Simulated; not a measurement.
Put LiSb3 in P-62m (No. 189): Li on 1b; Sb on 3f. The cell of LiSb3 is invented: Li between sheets of the In type, stage 1 (host Sb; sites filled 1 of 3). A sheet's type names the database crystal that the layer was cut from.

Theory: DFT PBE+D3(BJ), scalar-relativistic, plane waves, PAW. Cutoff 420 eV, Γ-centred mesh, Gaussian smearing, no spin polarisation.

Energies over the elements count from the elements' standard structures at the same level, with no fitted energy shifts.

**Question.** Give the relaxed lattice parameters and positions.

**Answer.**

Space group P-62m (No. 189). a = 6.042 Å, b = 6.042 Å, c = 3.103 Å, α = 90.00°, β = 90.00°, γ = 120.00°
```json
{"atom": "Li", "site": "1b", "symmetry": "-62m", "x": "0.0000", "y": "0.0000", "z": "0.5000"}
{"atom": "Sb", "site": "3f", "symmetry": "m2m", "x": "0.4120", "y": "0.0000", "z": "0.0000"}
```

Around Li lie 6 Sb at 2.93 Å and 2 Li at 3.10 Å; Sb has 2 Li at 2.93 Å and 6 Sb at 3.10–3.16 Å. Another local minimum with the same sites may exist.

**Question.** And its energy and gap?

**Answer.** The formation energy is −0.13 eV/atom and the gap on the 12×12×16 mesh of the 4-atom cell is 0 eV (a metal). Whether it is stable depends on the other phases of the system, which aren't compared here.

The last run used Gaussian smearing of 0.10 eV. Spin–orbit coupling, which can matter for Sb, is left out. Symmetry constrained the relaxation, so the result can be a saddle point.

Wall times with 4 atoms in the input, where recorded: PBE+D3(BJ) single point, 2.8 s; PBE+D3(BJ) cell relaxation (2 runs), 29 s to 2.4 min each. They ran on one thread of Intel Xeon 6975P-C (Granite Rapids). Launch command: `dft run input.yaml --threads 1 --pin off --max-ram 2048MiB --backend cpu --events-out ev --progress --plain --runs-dir out`. The times give a sense of scale, and aren't a controlled comparison. The machines were shared, and the program was a development build.
